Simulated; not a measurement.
An ordered 4-atom cell of Ag₂ClF on the rocksalt lattice (R-3m), relaxed with r2SCAN. Around F lie 6 Ag at 2.49 Å; around Cl lie 6 Ag at 2.75 Å; around Ag lie 3 F at 2.49 Å and 3 Cl at 2.75 Å.

Space group R-3m:H (No. 166). a = 3.887 Å, b = 3.887 Å, c = 15.985 Å, α = 90.00°, β = 90.00°, γ = 120.00°

| atom | site | symmetry | x | y | z |
| --- | --- | --- | --- | --- | --- |
| F | 3a | -3m | 0.0000 | 0.0000 | 0.0000 |
| Cl | 3b | -3m | 0.6667 | 0.3333 | 0.8333 |
| Ag | 6c | 3m | 0.3333 | 0.6667 | 0.9323 |

3 runs of a plane-wave code on this cell differ in the functional (and in the settings that go with it). Levels are in eV from each run's valence top; v1 is the last filled band, c1 the first empty one.

Run A, mean stress +2.2 GPa (compression positive):
```tsv
point	v2	v1	c1	c2
Γ	0.00	0.00	1.43	6.23
T	-0.44	-0.44	3.72	4.84
H₂	-1.17	-0.48	6.12	6.86
L	-1.05	-0.49	5.14	7.16
S₀	-1.16	-0.42	6.22	6.82
F	-0.34	-0.15	4.99	6.38
```

Run B, mean stress +2.8 GPa (compression positive):
```tsv
point	v2	v1	c1	c2
Γ	-0.16	0.00	0.00	4.67
T	-0.46	-0.46	2.10	3.20
H₂	-1.03	-0.45	4.30	5.01
L	-1.02	-0.48	3.40	5.31
S₀	-1.02	-0.39	4.42	4.94
F	-0.29	-0.13	3.25	4.76
```

Run C, mean stress 0.0 GPa (compression positive):
```tsv
point	v2	v1	c1	c2
Γ	0.00	0.00	0.37	5.22
T	-0.46	-0.46	2.59	3.78
H₂	-1.03	-0.45	4.88	5.59
L	-1.01	-0.48	3.94	5.92
S₀	-1.02	-0.40	5.00	5.52
F	-0.30	-0.13	3.83	5.35
```

Question: Match the runs to PBE, r2SCAN, HSE06.

Answer: A is HSE06, B is PBE, C is r2SCAN. In order of the gap: PBE none (overlap 0.03), r2SCAN 0.37, HSE06 1.43 eV. The stress vanishes for r2SCAN, which relaxed the cell.

Simulation only: spin-unpolarised, and no claim that this is the phase found in nature.

The runs are scalar-relativistic, without spin-orbit coupling.

The program warns that its thresholds are loose for a hybrid's stress.

Gaps or overlaps of about a tenth of an eV are at the limit of these meshes: between the points read a gap can be smaller or closed.

Wall times with 4 atoms in the input: PBE band structure, 6.9 s; r2SCAN single point, 9.8 s; r2SCAN relaxation, 61 s; PBE relaxation, 73 s; HSE06 single point, 5.5 min. They ran on 2 threads (processor not recorded). The times give a sense of scale, and aren't a controlled comparison. The program was a development build.
